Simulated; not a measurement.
An input:

```yaml
crystal:
  lattice:
    - [5.4111348334, 0.0, 0.0]
    - [-2.7055674167, 4.686180229, 0.0]
    - [0.0, 0.0, 3.3170256529]
  atoms:
    - { symbol: Tl, position: [0.0, 0.0, 0.0] }
    - { symbol: Tl, position: [0.3333333333, 0.6666666667, 0.5] }
    - { symbol: Tl, position: [0.6666666667, 0.3333333333, 0.5] }
hamiltonian:
  xc: pbesol
  pseudopotentials:
    kind: paw
    paw:
      Tl: "pseudopotentials/Tl.paw"
basis:
  ecutwfc: 420
  fft_grid_basis: typed
kpoints:
  mp_grid: { grid: [7, 7, 10], shift: [0, 0, 0] }
magnetization:
  spin_polarized: false
scf:
  occupations: { method: fermi_dirac, width: 0.1 }
relax:
  max_steps: 60
  f_tol: 0.01
  cell: {}
```

Output

```
Warning: the record states the generating functional pbe (its physics header spells it `PBE`), which answers neither for hamiltonian.xc's functional nor for the pbesol family's — results may be inconsistent (PPs are generated against a specific XC)
Engine: dft, aarch64-unknown-linux-gnu
Pseudopotentials: kind: paw
Pseudopotential: Tl, paw, valence charge 13, recommended cutoff 420 eV (normal) 
Functional definition: PBEsol
  exchange = pbesol_x
  correlation = pbesol_c
Crystal: 3 atoms, lattice volume = 84.112 Å³
Basis set: ecut = 420 eV, 1661 PW (Γ), exchange–correlation on 80×80×48 points (8 copies of the dense FFT grid, shifted against one another)
Bands: 24, of which v1, the nominal top of the filled ones, is band 20 counted from 1 (19 counted from 0)
Symmetry: 24 space group operations
Space group: P6/mmm (ITA 191), of the structure as read, at distance tolerance 4.4e-5 Å
k-points: 48 of 490
Non-local potential: Tl, projectors of the file, l = 0: 2, l = 1: 2, l = 2: 2, l = 3: 1
PAW form: soft (Blöchl's): semilocal exchange-correlation on the pseudo side does not see the compensation charge
PAW frozen core: Tl, regenerated for the run's functional, and the local potential with it (the file was generated under x = pbe(κ = 0.804, μ = 0.2195149727645171), c = pbe(β = 0.06672455060314922))
PAW one-centre angular grid: Tl, 590 points (default); XC on 64 Gauss nodes
Initial density: superposition of atomic densities (neutral atoms: chi_scale 0, normalization atom), corrected by the library's trained network
Initial wavefunctions: pseudopotential atomic-orbital guess
Functional: x = pbesol(κ = 0.804, μ = 0.12345679012345678), c = pbesol(β = 0.046)
SCF iter   1: F=—  HF=-33886.997971 eV  |F-HF|=—  |Δ(HF+E_count)|=         —  Δρ=2.66e-3  dr2=7.61e-3  ethr=1.77e-3  ⟨swp⟩=5.8  Hψ=5153  notcnv=0
SCF iter   2: F=—  HF=-33886.992802 eV  |F-HF|=—  |Δ(HF+E_count)|=   5.17e-3  Δρ=1.16e-3  dr2=1.83e-3  ethr=1.95e-5  ⟨swp⟩=2.5  Hψ=2389  notcnv=0
SCF iter   3: F=—  HF=-33886.992163 eV  |F-HF|=—  |Δ(HF+E_count)|=   6.39e-4  Δρ=3.33e-4  dr2=1.58e-4  ethr=4.68e-6  ⟨swp⟩=2.1  Hψ=1980  notcnv=0
SCF iter   4: F=—  HF=-33886.992129 eV  |F-HF|=—  |Δ(HF+E_count)|=   3.38e-5  Δρ=6.65e-5  dr2=4.76e-6  ethr=4.05e-7  ⟨swp⟩=2.7  Hψ=2100  notcnv=0
SCF iter   5: F=—  HF=-33886.992126 eV  |F-HF|=—  |Δ(HF+E_count)|=   3.08e-6  Δρ=1.83e-5  dr2=2.05e-7  ethr=1.22e-8  ⟨swp⟩=2.4  Hψ=2007  notcnv=0
SCF iter   6: F=-33886.992126 eV  HF=-33886.992126 eV  |F-HF|=1.67e-8  |Δ(HF+E_count)|=   2.36e-8  Δρ=3.99e-6  dr2=2.45e-8  ethr=2.56e-10  ⟨swp⟩=4.0  Hψ=3603  notcnv=0
SCF 1 converged in 6 iterations: F = -33886.992126 eV  dr2 = 2.45e-8
relax step   1: F+E_penalty+E_count = -33886.99212594 eV  Δ(F+E_penalty+E_count) = +0.000e0 eV  max|allowed force component| = 1.295e-16 eV/Å  Δτ_max = 0.0000 Å  P = +0.984 GPa  Ω = 84.112 Å³  (6 SCF iters, dr2 threshold 1.00e-7 eV, accepted)
Crystal: 3 atoms, lattice volume = 86.234 Å³
...
Initial wavefunctions: pseudopotential atomic-orbital guess (no wavefunctions were taken with the density)
iter 1 solved again at ethr=1.22e-8 eV; its pass at ethr=3.10e-3 eV (dr2=4.75e-6 eV) is discarded
SCF iter   1: F=—  HF=-33886.998924 eV  |F-HF|=—  |Δ(HF+E_count)|=         —  Δρ=4.67e-5  dr2=3.42e-7  ethr=1.22e-8  ⟨swp⟩=3.3  Hψ=8562  notcnv=0
SCF iter   2: F=—  HF=-33886.998927 eV  |F-HF|=—  |Δ(HF+E_count)|=   3.08e-6  Δρ=2.37e-5  dr2=6.88e-8  ethr=8.77e-10  ⟨swp⟩=3.0  Hψ=2058  notcnv=0
SCF iter   3: F=—  HF=-33886.998927 eV  |F-HF|=—  |Δ(HF+E_count)|=   1.26e-7  Δρ=3.97e-6  dr2=3.09e-9  ethr=1.76e-10  ⟨swp⟩=2.0  Hψ=2021  notcnv=0
SCF iter   4: F=—  HF=-33886.998927 eV  |F-HF|=—  |Δ(HF+E_count)|=   3.34e-9  Δρ=1.95e-7  dr2=5.12e-11  ethr=7.93e-12  ⟨swp⟩=2.6  Hψ=1803  notcnv=0
SCF iter   5: F=-33886.998927 eV  HF=-33886.998927 eV  |F-HF|=1.46e-11  |Δ(HF+E_count)|=  1.46e-11  Δρ=7.74e-8  dr2=6.55e-12  ethr=1.00e-12  ⟨swp⟩=5.0  Hψ=5182  notcnv=0
SCF 4 converged in 5 iterations: F = -33886.998927 eV  dr2 = 6.55e-12
relax step   4: F+E_penalty+E_count = -33886.99892702 eV  Δ(F+E_penalty+E_count) = -5.629e-4 eV  max|allowed force component| = 7.093e-17 eV/Å  Δτ_max = 0.0000 Å  P = -0.002 GPa  Ω = 86.324 Å³  stress off target by 2.14e-2 GPa  SCF on the basis re-selected at this cell (its energy is not comparable with the rows above)  (5 SCF iters)
basis re-selected at this cell: Δ(F+E_penalty+E_count) = -5.629e-4 eV, ΔP = -0.001 GPa vs the last step (what re-selecting the basis moved, of the pressure what is left beyond the Pulay correction that the steps carried, after the strain that the cell walked since its last selection, with what the two solves' SCF thresholds leave and, on support functions, any second-order correction that the steps lacked; it is no measure of the basis error at this ecutwfc). This SCF's stress stands 2.14e-2 GPa from its target on what of the cell is left free (relax.cell.stress_tol is 5.00e-2 GPa) and its largest allowed force component is 7.09e-17 eV/Å (relax.f_tol is 1.00e-2 eV/Å): within both
SCF converged after 5 iterations
Free energy (F): -33886.998927 eV
Harris-Foulkes:  -33886.998927 eV  (|F-HF|=1.46e-11)
Internal energy: -33886.960518 eV  (E = F + TS)
E sigma→0 (E₀):  -33886.979722 eV
Entropy (-TS):   -0.038409 eV (-12.803 meV/atom)
Fermi energy:    10.257458 eV
--- Per-component energies (eV) ---
  E_band       = 14.379290
  E_kinetic    = 1000.962441
  E_local      = -2647.600723  (includes V_loc(G=0)·N_el)
  E_nonlocal   = 957.387398
  E_hartree    = 975.756751
  E_xc         = -686.564983
  E_vxc        = -426.931388  (∫ρ·V_xc dr)
  E_paw        = -30052.453402  (= ΣΔE_a)
  E_vpaw       = -820.952054  (= ΣTr[D̂ρ^β])
  E_aug_tail   = 0.000101  (compensation charges beyond the density's cutoff)
  E_ewald      = -3434.562897
  E_core_change = 0.114795  (= ΣΔE_core)
  E_smearing   = -0.038409  (= −TS)
  E_closure    = 0.000000  (closes the sum)
  Σ components = -33886.998927   (vs F -33886.998927, Δ=0.00e0)
--- Forces (eV/Å), atoms counted from 1 ---
  atom   1  Tl    -0.00000000     0.00000000     0.00000000
  atom   2  Tl     0.00000000     0.00000000    -0.00000000
  atom   3  Tl    -0.00000000    -0.00000000     0.00000000
  max |Σ_I F_I| component: 1.39e-17 eV/Å
--- Stress (GPa, compression-positive) ---
       -0.013456      -0.000000      -0.000000
       -0.000000      -0.013456       0.000000
       -0.000000       0.000000       0.021371
  P = ⅓ Tr σ = -0.0018 GPa (-0.018 kbar)
--- Relaxed structure (3 steps of the walk, 3 accepted, 1 SCFs on fresh bases) ---
  F+E_penalty+E_count = -33886.99892702 eV   max|allowed force component| = 7.093e-17 eV/Å   (the final SCF, on the basis selected at the relaxed cell)
  cell:  # Å, volume = 86.3243 Å³
    - [5.449470323750624, -1.2685536663272505e-33, -1.8235458953454226e-33]
    - [-2.724735161875312, 4.71937973753745, -1.560076379809685e-33]
    - [-9.234277844919628e-34, -1.749652644300561e-33, 3.3565553135237023]
  atoms:
    - { symbol: Tl, position: [6.586374920382023e-35, 9.13290593127996e-36, -8.26576443764974e-36] }
    - { symbol: Tl, position: [0.33333333333333326, 0.6666666666666665, 0.5] }
    - { symbol: Tl, position: [0.6666666666666666, 0.33333333333333326, 0.5] }
```

Cost: the PBEsol relaxation behind this (3 atoms in its input) took 7 s of wall time on 2 threads of Arm Neoverse V2. The host was shared with other jobs. The program was a development build.
